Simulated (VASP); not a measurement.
# Au (a cell with a defect) in VASP: further runs, part 2 of 2

VASP 6.6.1. The steps go on from the part before.

## Step 3: Relaxation of the atoms, PBE

This run uses another cell than the first one, of 18.55 Å³/atom, 1.081 times its volume.

Input file INCAR:

```
PREC = Accurate
ENCUT = 320
EDIFF = 1E-6
ISMEAR = -1
SIGMA = 0.05
LREAL = False
LASPH = True
NELM = 60
ALGO = Normal
ISIF = 2
LWAVE = False
LCHARG = False
GGA = PE
IBRION = 2
NSW = 60
EDIFFG = -0.01
```

Input file KPOINTS:

```
Automatic mesh
0
Gamma
  5 5 5
```

Input file POSCAR:

```
Au
1.0
    8.3160000000      0.0000000000      0.0000000000
    0.0000000000      8.3160000000      0.0000000000
    0.0000000000      0.0000000000      8.3160000000
Au
31
Direct
    0.0000000000      0.0000000000      0.5000000000
    0.0000000000      0.5000000000      0.0000000000
    0.0000000000      0.5000000000      0.5000000000
    0.5000000000      0.0000000000      0.0000000000
    0.5000000000      0.0000000000      0.5000000000
    0.5000000000      0.5000000000      0.0000000000
    0.5000000000      0.5000000000      0.5000000000
    0.0000000000      0.2500000000      0.2500000000
    0.0000000000      0.2500000000      0.7500000000
    0.0000000000      0.7500000000      0.2500000000
    0.0000000000      0.7500000000      0.7500000000
    0.5000000000      0.2500000000      0.2500000000
    0.5000000000      0.2500000000      0.7500000000
    0.5000000000      0.7500000000      0.2500000000
    0.5000000000      0.7500000000      0.7500000000
    0.2500000000      0.0000000000      0.2500000000
    0.2500000000      0.0000000000      0.7500000000
    0.2500000000      0.5000000000      0.2500000000
    0.2500000000      0.5000000000      0.7500000000
    0.7500000000      0.0000000000      0.2500000000
    0.7500000000      0.0000000000      0.7500000000
    0.7500000000      0.5000000000      0.2500000000
    0.7500000000      0.5000000000      0.7500000000
    0.2500000000      0.2500000000      0.0000000000
    0.2500000000      0.2500000000      0.5000000000
    0.2500000000      0.7500000000      0.0000000000
    0.2500000000      0.7500000000      0.5000000000
    0.7500000000      0.2500000000      0.0000000000
    0.7500000000      0.2500000000      0.5000000000
    0.7500000000      0.7500000000      0.0000000000
    0.7500000000      0.7500000000      0.5000000000
```

Potentials or basis: VASP PAW PBE potentials, release 64 (Au).

Command:

```bash
cat potpaw_PBE.64/Au/POTCAR > POTCAR
mpirun -np 1 vasp_std > vasp.out
```

OUTCAR:

```text
PREC = Accurate
   ENCUT = 320
   EDIFF = 1E-6
   ISMEAR = -1
   LREAL = False
   LASPH = True
   NELM = 60
   ISIF = 2
   GGA = PE
   IBRION = 2
   NSW = 60
   EDIFFG = -0.01

 ion  position               nearest neighbor table
   1  0.000  0.000  0.500-   8 2.94   9 2.94  10 2.94  11 2.94  16 2.94  17 2.94  20 2.94  21 2.94
                            25 2.94  27 2.94  29 2.94  31 2.94
   2  0.000  0.500  0.000-   8 2.94   9 2.94  10 2.94  11 2.94  18 2.94  19 2.94  22 2.94  23 2.94
                            24 2.94  26 2.94  28 2.94  30 2.94
   3  0.000  0.500  0.500-   8 2.94   9 2.94  10 2.94  11 2.94  18 2.94  19 2.94  22 2.94  23 2.94
                            25 2.94  27 2.94  29 2.94  31 2.94
   4  0.500  0.000  0.000-  12 2.94  13 2.94  14 2.94  15 2.94  16 2.94  17 2.94  20 2.94  21 2.94
                            24 2.94  26 2.94  28 2.94  30 2.94
   5  0.500  0.000  0.500-  12 2.94  13 2.94  14 2.94  15 2.94  16 2.94  17 2.94  20 2.94  21 2.94
                            25 2.94  27 2.94  29 2.94  31 2.94
   6  0.500  0.500  0.000-  12 2.94  13 2.94  14 2.94  15 2.94  18 2.94  19 2.94  22 2.94  23 2.94
                            24 2.94  26 2.94  28 2.94  30 2.94
   7  0.500  0.500  0.500-  12 2.94  13 2.94  14 2.94  15 2.94  18 2.94  19 2.94  22 2.94  23 2.94
                            25 2.94  27 2.94  29 2.94  31 2.94
   8  0.000  0.250  0.250-   1 2.94   2 2.94   3 2.94  16 2.94  18 2.94  20 2.94  22 2.94  24 2.94
                            25 2.94  28 2.94  29 2.94
   9  0.000  0.250  0.750-   1 2.94   2 2.94   3 2.94  17 2.94  19 2.94  21 2.94  23 2.94  24 2.94
[... 31 lines left out ...]
  25  0.250  0.250  0.500-   1 2.94   3 2.94   5 2.94   7 2.94   8 2.94   9 2.94  12 2.94  13 2.94
                            16 2.94  17 2.94  18 2.94  19 2.94
  26  0.250  0.750  0.000-   2 2.94   4 2.94   6 2.94  10 2.94  11 2.94  14 2.94  15 2.94  16 2.94
                            17 2.94  18 2.94  19 2.94
  27  0.250  0.750  0.500-   1 2.94   3 2.94   5 2.94   7 2.94  10 2.94  11 2.94  14 2.94  15 2.94
                            16 2.94  17 2.94  18 2.94  19 2.94
  28  0.750  0.250  0.000-   2 2.94   4 2.94   6 2.94   8 2.94   9 2.94  12 2.94  13 2.94  20 2.94
                            21 2.94  22 2.94  23 2.94
  29  0.750  0.250  0.500-   1 2.94   3 2.94   5 2.94   7 2.94   8 2.94   9 2.94  12 2.94  13 2.94
                            20 2.94  21 2.94  22 2.94  23 2.94
  30  0.750  0.750  0.000-   2 2.94   4 2.94   6 2.94  10 2.94  11 2.94  14 2.94  15 2.94  20 2.94
                            21 2.94  22 2.94  23 2.94
  31  0.750  0.750  0.500-   1 2.94   3 2.94   5 2.94   7 2.94  10 2.94  11 2.94  14 2.94  15 2.94
                            20 2.94  21 2.94  22 2.94  23 2.94

[... 220 lines left out ...]

 Free energy of the ion-electron system (eV)
  ---------------------------------------------------
  ext. energy  EPLUGINS =         0.00000000
  ---------------------------------------------------
  free energy    TOTEN  =       -99.41004587 eV

  energy without entropy =      -99.34007879  energy(sigma->0) =      -99.37506233

------------------------ aborting loop because EDIFF is reached ----------------------------------------

  FORCE on cell =-STRESS in cart. coord.  units (eV):
  Direction    XX          YY          ZZ          XY          YZ          ZX
  --------------------------------------------------------------------------------------
  -------------------------------------------------------------------------------------
  Total       -8.2207001     -8.2207001     -8.2207001     -0.0000000     -0.0000000     -0.0000000
  in kB      -22.9021336    -22.9021336    -22.9021336     -0.0000000     -0.0000000     -0.0000000
  external PRESSURE =     -22.9021336 kB  Pullay stress =       0.0000000 kB
[... 312 lines left out ...]
--------------------------------------- Ionic step        6  -------------------------------------------

 number of electron     340.9999946 magnetization

 Free energy of the ion-electron system (eV)
  ---------------------------------------------------
  ext. energy  EPLUGINS =         0.00000000
  ---------------------------------------------------
  free energy    TOTEN  =       -99.51037309 eV

  energy without entropy =      -99.43511648  energy(sigma->0) =      -99.47274478

 E-fermi :   8.1226     XC(G=0): -12.1753

 val. band max:        8.0829841852   @ k =   0.4000   0.2000   0.2000
 cond. band min:       8.1288297933   @ k =   0.2000   0.2000   0.2000
 fundamental gap:      0.0458456082
 Fermi energy:         8.1225526507

 k-point     1 :       0.0000    0.0000    0.0000
  band No.  band energies     occupation
      1      -0.9652      2.00000
      2       1.2845      2.00000
      3       1.2845      2.00000
      4       1.2845      2.00000
      5       1.3031      2.00000
      6       1.3033      2.00000
[... 1839 lines left out ...]
    181       9.9799      0.00000
    182       9.9974      0.00000
 [bands above 182 left out]

------------------------ aborting loop because EDIFF is reached ----------------------------------------

  FORCE on cell =-STRESS in cart. coord.  units (eV):
  Direction    XX          YY          ZZ          XY          YZ          ZX
  --------------------------------------------------------------------------------------
  -------------------------------------------------------------------------------------
  Total       -9.5109019     -9.5109019     -9.5109019      0.0000000      0.0000000     -0.0000000
  in kB      -26.4965202    -26.4965202    -26.4965202      0.0000000      0.0000000     -0.0000000
  external PRESSURE =     -26.4965202 kB  Pullay stress =       0.0000000 kB
[... 46 lines left out ...]
  FREE ENERGIE OF THE ION-ELECTRON SYSTEM (eV)
  ---------------------------------------------------
  free  energy   TOTEN  =       -99.5103730880 eV

  energy  without entropy=      -99.4351164814  energy(sigma->0) =      -99.47274478

 reached required accuracy - stopping structural energy minimisation
```

OSZICAR:

```text
N       E                     dE             d eps       ncg     rms          rms(c)
DAV:   1     0.176359042278E+04    0.17636E+04   -0.13065E+05  4128   0.109E+03
DAV:   2    -0.357027464188E+02   -0.17993E+04   -0.17042E+04  4384   0.284E+02
DAV:   3    -0.106365672480E+03   -0.70663E+02   -0.68422E+02  4412   0.517E+01
DAV:   4    -0.107486377903E+03   -0.11207E+01   -0.11143E+01  4384   0.648E+00
[... 48 lines left out ...]
DAV:   2    -0.995104429734E+02   -0.78100E-03   -0.79192E-03  4288   0.232E-01    0.780E-02
DAV:   3    -0.995103896899E+02    0.53284E-04   -0.23249E-04  4280   0.347E-02    0.545E-02
DAV:   4    -0.995103754031E+02    0.14287E-04   -0.12628E-04  4352   0.220E-02    0.104E-02
DAV:   5    -0.995103734771E+02    0.19260E-05   -0.77026E-06  4204   0.663E-03    0.618E-03
DAV:   6    -0.995103730880E+02    0.38909E-06   -0.73357E-07  2448   0.269E-03
   6 F= -.99510373E+02 E0= -.99472745E+02  d E =-.292627E-02
```

Run time: 2.2 h. Hardware: 1 thread of Intel Xeon Platinum 8175M at 2.50GHz (Skylake/Cascade Lake), shared host; peak memory 0.58 GiB.

What came out:

| Item | Value |
| --- | --- |
| Free energy | -99.5104 eV |
| Energy gained by relaxing | 3.2 meV/atom |
| Ionic steps | 6 |
| Pressure after relaxing | -2.6 GPa |
| Band gap on the k mesh | none (metal or under the smearing width) |

Step by step:
| step | energy change (eV) | largest force (eV/Å) | pressure (GPa) |
| --- | --- | --- | --- |
| 1 | 0.0000 | 0.3029 | -2.29 |
| 2 | -0.0460 | 0.2215 | -2.42 |
| 3 | -0.0973 | 0.0645 | -2.64 |
| 4 | -0.0974 | 0.0623 | -2.63 |
| 5 | -0.0998 | 0.0257 | -2.64 |
| 6 | -0.1003 | 0.0004 | -2.65 |

Final structure:
```yaml
crystal:
  lattice:
    - [8.31600, 0.00000, 0.00000]
    - [0.00000, 8.31600, 0.00000]
    - [0.00000, 0.00000, 8.31600]
  atoms:
    - { symbol: Au, position: [0.00000, 0.00000, 0.50000] }
    - { symbol: Au, position: [0.00000, 0.50000, 0.00000] }
    - { symbol: Au, position: [0.00000, 0.50000, 0.50000] }
    - { symbol: Au, position: [0.50000, 0.00000, 0.00000] }
    - { symbol: Au, position: [0.50000, 0.00000, 0.50000] }
    - { symbol: Au, position: [0.50000, 0.50000, 0.00000] }
    - { symbol: Au, position: [0.50000, 0.50000, 0.50000] }
    - { symbol: Au, position: [0.00000, 0.24542, 0.24542] }
    - { symbol: Au, position: [0.00000, 0.24542, 0.75458] }
    - { symbol: Au, position: [0.00000, 0.75458, 0.24542] }
    - { symbol: Au, position: [0.00000, 0.75458, 0.75458] }
    - { symbol: Au, position: [0.50000, 0.24925, 0.24925] }
    - { symbol: Au, position: [0.50000, 0.24925, 0.75075] }
    - { symbol: Au, position: [0.50000, 0.75075, 0.24925] }
    - { symbol: Au, position: [0.50000, 0.75075, 0.75075] }
    - { symbol: Au, position: [0.24542, 0.00000, 0.24542] }
    - { symbol: Au, position: [0.24542, 0.00000, 0.75458] }
    - { symbol: Au, position: [0.24925, 0.50000, 0.24925] }
    - { symbol: Au, position: [0.24925, 0.50000, 0.75075] }
    - { symbol: Au, position: [0.75458, 0.00000, 0.24542] }
    - { symbol: Au, position: [0.75458, 0.00000, 0.75458] }
    - { symbol: Au, position: [0.75075, 0.50000, 0.24925] }
    - { symbol: Au, position: [0.75075, 0.50000, 0.75075] }
    - { symbol: Au, position: [0.24542, 0.24542, 0.00000] }
    - { symbol: Au, position: [0.24925, 0.24925, 0.50000] }
    - { symbol: Au, position: [0.24542, 0.75458, 0.00000] }
    - { symbol: Au, position: [0.24925, 0.75075, 0.50000] }
    - { symbol: Au, position: [0.75458, 0.24542, 0.00000] }
    - { symbol: Au, position: [0.75075, 0.24925, 0.50000] }
    - { symbol: Au, position: [0.75458, 0.75458, 0.00000] }
    - { symbol: Au, position: [0.75075, 0.75075, 0.50000] }
```

Levels at points of the mesh, in eV from the Fermi level:
| k point | band 169 | band 170 | band 171 | band 172 | band 173 | band 174 |
| --- | --- | --- | --- | --- | --- | --- |
| (0.00, 0.00, 0.00) | -0.43 | -0.37 | -0.37 | -0.23 | -0.23 | -0.23 |

Spin-orbit coupling is left out, which matters for the levels of Au.

## Step 4: Relaxation of the atoms, PBEsol

This run uses another cell than the first one, of 17.54 Å³/atom, 1.022 times its volume.

Input file INCAR:

```
PREC = Accurate
ENCUT = 320
EDIFF = 1E-6
ISMEAR = -1
SIGMA = 0.05
LREAL = F
LASPH = T
NELM = 80
ALGO = Normal
ISIF = 2
LWAVE = F
LCHARG = F
GGA = PS
IBRION = 2
NSW = 60
EDIFFG = -0.01
```

KPOINTS is that of step 3.

POSCAR, as its differences from that of step 3:

```diff
@@ -2,5 +2,5 @@
 1.0
-    8.3160000000      0.0000000000      0.0000000000
-    0.0000000000      8.3160000000      0.0000000000
-    0.0000000000      0.0000000000      8.3160000000
+    8.1620000000      0.0000000000      0.0000000000
+    0.0000000000      8.1620000000      0.0000000000
+    0.0000000000      0.0000000000      8.1620000000
 Au
```

Command:

```bash
cat potpaw_PBE.64/Au/POTCAR > POTCAR
mpirun -np 1 vasp_std > vasp.out
```

Run time: 28 min. Hardware: 1 thread of Intel Xeon 6975P-C (Granite Rapids), shared host; peak memory 0.56 GiB.

The run converged. Its results:

- Free energy: -121.1341 eV
- Energy gained by relaxing: 3.9 meV/atom
- Ionic steps: 6
- Pressure after relaxing: -2.9 GPa
- Band gap on the k mesh: none (metal or under the smearing width)

Forces in eV/Å, atoms in the order of the input:
```
Au   0.000  0.000  0.000
Au   0.000  0.000  0.000
Au   0.000  0.000  0.000
Au   0.000  0.000  0.000
Au   0.000  0.000  0.000
Au   0.000  0.000  0.000
Au   0.000  0.000  0.000
Au   0.000  0.000  0.000
Au   0.000  0.000  0.000
Au   0.000  0.000  0.000
Au   0.000  0.000  0.000
Au   0.000 -0.002 -0.002
Au   0.000 -0.002  0.002
Au   0.000  0.002 -0.002
Au   0.000  0.002  0.002
Au   0.000  0.000  0.000
Au   0.000  0.000  0.000
Au  -0.002  0.000 -0.002
Au  -0.002  0.000  0.002
Au   0.000  0.000  0.000
Au   0.000  0.000  0.000
Au   0.002  0.000 -0.002
Au   0.002  0.000  0.002
Au   0.000  0.000  0.000
Au  -0.002 -0.002  0.000
Au   0.000  0.000  0.000
Au  -0.002  0.002  0.000
Au   0.000  0.000  0.000
Au   0.002 -0.002  0.000
Au   0.000  0.000  0.000
Au   0.002  0.002  0.000
```

Step by step:
| step | energy change (eV) | largest force (eV/Å) | pressure (GPa) |
| --- | --- | --- | --- |
| 1 | 0.0000 | 0.3689 | -2.46 |
| 2 | -0.0658 | 0.2447 | -2.65 |
| 3 | -0.1163 | 0.0777 | -2.90 |
| 4 | -0.1164 | 0.0756 | -2.89 |
| 5 | -0.1195 | 0.0252 | -2.90 |
| 6 | -0.1199 | 0.0021 | -2.91 |

Final structure:
```cif
data_structure
_symmetry_space_group_name_H-M 'P 1'
_symmetry_Int_Tables_number 1
_cell_length_a 8.1620
_cell_length_b 8.1620
_cell_length_c 8.1620
_cell_angle_alpha 90.000
_cell_angle_beta 90.000
_cell_angle_gamma 90.000
_cell_volume 543.74
loop_
_atom_site_label
_atom_site_type_symbol
_atom_site_fract_x
_atom_site_fract_y
_atom_site_fract_z
_atom_site_occupancy
Au1 Au 0.00000 0.00000 0.50000 1
Au2 Au 0.00000 0.50000 0.00000 1
Au3 Au 0.00000 0.50000 0.50000 1
Au4 Au 0.50000 0.00000 0.00000 1
Au5 Au 0.50000 0.00000 0.50000 1
Au6 Au 0.50000 0.50000 0.00000 1
Au7 Au 0.50000 0.50000 0.50000 1
Au8 Au 0.00000 0.24544 0.24544 1
Au9 Au 0.00000 0.24544 0.75456 1
Au10 Au 0.00000 0.75456 0.24544 1
Au11 Au 0.00000 0.75456 0.75456 1
Au12 Au 0.50000 0.24918 0.24918 1
Au13 Au 0.50000 0.24918 0.75082 1
Au14 Au 0.50000 0.75082 0.24918 1
Au15 Au 0.50000 0.75082 0.75082 1
Au16 Au 0.24544 0.00000 0.24544 1
Au17 Au 0.24544 0.00000 0.75456 1
Au18 Au 0.24918 0.50000 0.24918 1
Au19 Au 0.24918 0.50000 0.75082 1
Au20 Au 0.75456 0.00000 0.24544 1
Au21 Au 0.75456 0.00000 0.75456 1
Au22 Au 0.75082 0.50000 0.24918 1
Au23 Au 0.75082 0.50000 0.75082 1
Au24 Au 0.24544 0.24544 0.00000 1
Au25 Au 0.24918 0.24918 0.50000 1
Au26 Au 0.24544 0.75456 0.00000 1
Au27 Au 0.24918 0.75082 0.50000 1
Au28 Au 0.75456 0.24544 0.00000 1
Au29 Au 0.75082 0.24918 0.50000 1
Au30 Au 0.75456 0.75456 0.00000 1
Au31 Au 0.75082 0.75082 0.50000 1
```

Levels at points of the mesh, in eV from the Fermi level:
| k point | band 168 | band 169 | band 170 | band 171 | band 172 | band 173 | band 174 | band 175 |
| --- | --- | --- | --- | --- | --- | --- | --- | --- |
| (0.00, 0.00, 0.00) | -0.38 | -0.38 | -0.33 | -0.33 | -0.17 | -0.17 | -0.17 | -0.11 |

Caveat: the PAW data sets were made with another functional, which shifts forces and pressure a little. The run has no spin-orbit coupling, so splittings on Au are missing.

## Step 5: The runs side by side

```tsv
level	potentials or basis	gap on the mesh (eV)	pressure (GPa)
LDA	VASP PAW LDA potentials, release 64 (Au)	none	-3.2
PBE	VASP PAW PBE potentials, release 64 (Au)	none	-2.6
PBEsol	VASP PAW PBE potentials, release 64 (Au)	none	-2.9
```

Alike in all rows: task relaxation of the atoms; no spin polarisation; cell atoms relaxed; k mesh 5 × 5 × 5; cutoff (eV) 320; smearing fermi-dirac 0.05 eV.

Caveats: the PAW data sets were made with another functional, which shifts forces and pressure a little (some runs).

Absolute energies hang on the potentials; compare differences alone.
